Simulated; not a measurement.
# What strain does to CdO (wurtzite)

CdO in the wurtzite structure, relaxed with r2SCAN. The symmetry is P6_3mc (No. 186, hexagonal); conventional cell a = 3.650 Å, c = 5.635 Å, 16.25 Å³ an atom. Cd is surrounded by 4 O at 2.19–2.22 Å; O is surrounded by 4 Cd at 2.19–2.22 Å.

The axes x, y and z are those of this cell:
```xyz
4
Lattice="3.6501 0.0000 0.0000 -1.8250 3.1611 0.0000 0.0000 0.0000 5.6350" Properties=species:S:1:pos:R:3 pbc="T T T"
Cd    0.0000    2.1074   -0.0534
Cd    1.8250    1.0537    2.7641
O     0.0000    2.1074    2.1665
O     1.8250    1.0537    4.9840
```

Unstrained: HSE06 gives a direct gap of 1.115 eV at Γ. Meshes: HSE06 6×6×4. Strains are changes of length per length. After each strain the atoms were relaxed again with r2SCAN within the symmetry that the strain leaves, so tilts or polar shifts that break it weren't tested; points keep the names that they have in the unstrained zone. No spin polarisation. The prototype was imposed, so other structures may be more stable.

Changes of the least gap in eV (an overlap counts as a negative gap):
```
                                                      strain  volume change (%)  space group   HSE06
                                     uniaxial -5.0 % along x               -5.0       Cmc2_1  -0.050
                            isotropic +3.0 % on every length               +9.3       P6_3mc  -0.042
epitaxial +1.5 % in the xy plane, free normal strain -3.81 %               -0.9       P6_3mc  +0.028
```

Uniaxial -5.0 % along x, other directions held. HSE06: the gap goes from 1.115 to 1.065 eV (-0.050 eV).

Isotropic +3.0 % on every length. HSE06: the gap goes from 1.115 to 1.073 eV (-0.042 eV); with HSE06 the top three valence levels at Γ, grouped 2+1 from the top over 174 meV, become 2+1 over 80 meV. For HSE06, dE_g/d ln V = -0.5 eV over this step.

Epitaxial +1.5 % in the xy plane, free normal strain -3.81 %. HSE06: the gap goes from 1.115 to 1.143 eV (+0.028 eV).

Spin-orbit coupling is left out.

The meshes of the hybrids are coarse, so their gaps aren't converged to the digits shown.

The splittings at Γ are without spin-orbit coupling, which regroups them where it is of like size or larger.

Time and hardware: 4 timed runs behind this (HSE06 single point; inputs of 4 atoms) took 99 s to 2.1 min of wall time each, on 4 threads of Arm Neoverse N1. Launch command: `dft run input.yaml --threads 4 --pin off --max-ram 4608MiB --backend cpu --events-out ev --progress --plain --runs-dir out`. The hosts were shared, so the times are rough. The program was a development build.
